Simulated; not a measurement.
## Notes on CsSb

```xyz
2
Lattice="0.0000 3.3462 3.3462 3.3462 0.0000 3.3462 3.3462 3.3462 0.0000" Properties=species:S:1:pos:R:3 pbc="T T T"
Sb    3.3462    3.3462    3.3462
Cs    0.0000    0.0000    0.0000
```

Single point with PBE, no spin polarisation. Cutoff 420 eV, PAW datasets, 7×7×7 Γ-centred k mesh, cold filling (width 0.0255 eV).

Electronic structure: It is a metal, with about 4.5 states/eV a cell as the mean within 0.25 eV of the Fermi level, mostly Sb p (87 %).
Forces: The forces vanish by the symmetry of the sites.
Formation energy: 0.85 eV an atom against the elements' usual phases (free molecules for gases, crystals otherwise, with no correction for O₂ or N₂), so at this geometry it isn't bound against them. Relaxing would lower it.
Contacts: Sb–Cs at 3.35 Å: least valence density 0.16 e/Å³ and ELF 0.22 there. These are pseudo-fields; inside the PAW spheres they differ from the all-electron ones.

Origin: a known structure type with other elements, at an estimated volume, so it need not be a known compound. Caveats: many states at the Fermi level without spin polarisation, so a magnetic state may lie lower; the Fermi level lies in a narrow band between gaps, which spin or distortion may split.

The run behind this (2 atoms in its input) took 10 s on one thread (processor not recorded). The program was a development build.
